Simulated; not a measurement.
**LaOF (PbFCl type): other levels of theory at one geometry**

An exercise on one series of results from a longer session: the logs are not shown, and one member is left open.

Computed with an electronic-structure code (DFT at several levels, plane waves, PAW, unless a step's input says otherwise).

## The structure to begin with

It takes space group P4/nmm (No. 129, tetragonal). Conventional cell: a = 4.040 Å, b = 4.040 Å, c = 6.022 Å, α = 90.00°, β = 90.00°, γ = 90.00°. Around La (site symmetry 4mm) lie 4 O at 2.37 Å and 1 F at 2.43 Å. Around O (site symmetry -4m2) lie 4 La at 2.37 Å. Around F (site symmetry 4mm) lie 1 La at 2.43 Å.

Coordinates:

```cif
data_structure
_symmetry_space_group_name_H-M 'P4/nmm:1'
_symmetry_Int_Tables_number 129
_cell_length_a 4.0397
_cell_length_b 4.0397
_cell_length_c 6.0215
_cell_angle_alpha 90.000
_cell_angle_beta 90.000
_cell_angle_gamma 90.000
_cell_volume 98.26
loop_
_atom_site_label
_atom_site_type_symbol
_atom_site_symmetry_multiplicity
_atom_site_Wyckoff_symbol
_atom_site_fract_x
_atom_site_fract_y
_atom_site_fract_z
_atom_site_occupancy
La1 La 2 c 0.50000 0.00000 0.20511 1
O1 O 2 a 0.00000 0.00000 0.00000 1
F1 F 2 c 0.50000 0.00000 0.60819 1
```

This cell comes from an earlier session at PBE: 16.377 Å³/atom at 0.00 GPa, on a 8×8×4 mesh, gap on the mesh 4.41 eV.

Levels to run: PBE+SOC; r²SCAN; PBEsol; LDA; HSE06. Hardware: 4 threads of Arm Neoverse N1, shared host.

Set-up of the first run:

The input, input.yaml:

```yaml
crystal:
  lattice:
    - [4.0396667571, 0.0, 0.0]
    - [0.0, 4.0396667571, 0.0]
    - [0.0, 0.0, 6.0215411044]
  atoms:
    - { symbol: La, position: [0.5, 0.0, 0.2051119101] }
    - { symbol: La, position: [0.0, 0.5, 0.7948880899] }
    - { symbol: O, position: [0.0, 0.0, 0.0] }
    - { symbol: O, position: [0.5, 0.5, 0.0] }
    - { symbol: F, position: [0.5, 0.0, 0.6081857508] }
    - { symbol: F, position: [0.0, 0.5, 0.3918142492] }
basis:
  ecutwfc: 420
  ecutrho_ratio: 4
kpoints:
  mp_grid: { grid: [8, 8, 4] }
hamiltonian:
  xc: pbe
scf:
  occupations: { method: gaussian, width: 0.05 }
output:
  forces: true
  stress: true
  eigenvalues: true
  populations: true
  hubbard: { sites: [{ species: La, l: f }] }
  dos: { projected: true, de: 0.02 }
  write_density: true
  write_potential: true
  elf: true
  volumetric_format: npy
magnetization:
  noncollinear: true
  spin_orbit: true
```

Started as:

```sh
$ dft run input.yaml --threads 4 --pin off --max-ram 8192MiB --backend cpu --events-out ev --progress --plain --runs-dir out
```

Among the steps run: PBE+SOC; r²SCAN; PBEsol; LDA; HSE06.

One of the session's tables, all rows but one given; the rest of the session is left out.

| level | gap on the mesh (eV) | pressure (GPa) |
| --- | --- | --- |
| PBE | 4.41 | 0.0 |
| LDA | 4.28 | -7.7 |
| PBEsol | 4.36 | -4.3 |
| PBE+SOC | 4.42 | 0.0 |
| r²SCAN | 4.87 | -1.8 |
| HSE06 | ? | ? |

Estimate the missing values for HSE06.

The run gave: gap on the mesh (eV): 6.21; pressure (GPa): -2.2. In the column «gap on the mesh (eV)» it is the highest.

The pressure runs from -7.7 GPa (LDA) to 0.0 GPa (PBE); a negative pressure means that level wants a smaller cell, a positive one a larger cell. The gap is widest with HSE06 (6.21 eV) and narrowest with LDA (4.28 eV). Total energies of different levels have different zeros and can't be compared.

Limits of these values: Warnings in the runs' records: stress scf threshold loose, stress exchange threshold loose.

Wall time of the runs with 6 atoms in the input: LDA single point, 5.8 s; PBEsol single point, 5.8 s; r2SCAN single point, 13 s; PBE single point, 31 s; PBE single point with spin-orbit coupling, 59 s; HSE06 single point, 64 s. They ran on 4 threads of Arm Neoverse N1. This isn't a like-for-like benchmark. The machines were shared, and the program was a development build.
